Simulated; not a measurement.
# CaGeN2: the band gap up the ladder of functionals

One table from this session's results is given with a row withheld; the runs are named, their logs left out.

Program: an electronic-structure code. PAW datasets, plane waves. No spin polarisation. The prototype was imposed, so other structures may be more stable.

**The cell**

The cell was relaxed beforehand with r2SCAN.

The symmetry is I-42d (No. 122, tetragonal); a = 5.419 Å, c = 7.157 Å in the conventional setting, 13.13 Å³ an atom. Around Ca lie 4 N at 2.41 Å; around N lie 2 Ge at 1.87 Å and 2 Ca at 2.41 Å; around Ge lie 4 N at 1.87 Å.

Structure file:

```
CELL_PARAMETERS angstrom
-2.70944 2.70944 3.57844
2.70944 -2.70944 3.57844
2.70944 2.70944 -3.57844
ATOMIC_POSITIONS crystal
Ca 0.00000 0.00000 0.00000
N 0.37500 0.45453 0.57953
Ca 0.75000 0.25000 0.50000
N 0.20453 0.62500 0.07953
Ge 0.50000 0.50000 0.00000
N 0.87500 0.79547 0.42047
Ge 0.25000 0.75000 0.50000
N 0.54547 0.12500 0.92047
```

The first run:

input.yaml

```yaml
crystal:
  lattice:
    - [-2.709435804, 2.709435804, 3.5784354118]
    - [2.709435804, -2.709435804, 3.5784354118]
    - [2.709435804, 2.709435804, -3.5784354118]
  atoms:
    - { symbol: Ca, position: [0.0, 0.0, 0.0] }
    - { symbol: "N", position: [0.375, 0.4545252346, 0.5795252346] }
    - { symbol: Ca, position: [0.75, 0.25, 0.5] }
    - { symbol: "N", position: [0.2045252346, 0.625, 0.0795252346] }
    - { symbol: Ge, position: [0.5, 0.5, 0.0] }
    - { symbol: "N", position: [0.875, 0.7954747654, 0.4204747654] }
    - { symbol: Ge, position: [0.25, 0.75, 0.5] }
    - { symbol: "N", position: [0.5454747654, 0.125, -0.0795252346] }
kpoints:
  mp_grid: { grid: [6, 6, 6] }
  band_path:
    path:
      - [[0.0, 0.0, 0.0], [0.0, 0.0, 0.5], [0.25, 0.25, 0.25], [0.0, 0.5, 0.0], [0.0, 0.0, 0.0], [0.5, 0.5, -0.5], [0.393321509584, 0.606678490416, -0.393321509584]]
      - [[-0.393321509584, 0.393321509584, 0.393321509584], [0.0, 0.0, 0.0]]
      - [[0.0, 0.0, 0.5], [-0.286643019168, 0.286643019168, 0.5]]
      - [[0.5, 0.5, -0.286643019168], [0.5, 0.5, -0.5]]
    npoints: 10
hamiltonian:
  xc: pbe
scf:
  occupations: { method: fermi_dirac, width: 0.02 }
  n_extra_bands: 6
output:
  forces: true
  stress: true
  eigenvalues: true
```

Among the steps run: Band structure with PBE; r2SCAN at the same geometry; HSE06; Single point with PBE+SOC; G0W0 on PBE; PBE0.

One of the session's tables, all rows but one given; the rest of the session is left out.

```
                     level  gap (eV)
                       PBE      2.83
                    r2SCAN      3.35
                     HSE06      4.03
                   PBE+SOC      2.83
G0W0@PBE (313 empty bands)      3.90
                      PBE0         ?
```

**Question.** Estimate the row for PBE0.

The run gave: gap (eV): 4.73. In the column «gap (eV)» it is the highest.

Meshes: PBE 6×6×6, r2SCAN 6×6×6, HSE06 4×4×4, PBE+SOC 6×6×6, PBE0 4×4×4

What this shows: PBE gives the least gap, 2.83 eV, and PBE0 the largest, 4.73 eV. PBE reaches 73 % of the G0W0@PBE value, and r2SCAN 86 %. PBE0 lies 0.71 eV above HSE06, which differs from it by screening the long-range exchange. G0W0 here is at a finite number of bands, screening cutoff and k mesh, not at the basis limit.

Caveats from the session: Warnings in the runs' records: stress scf threshold loose, stress exchange threshold loose.
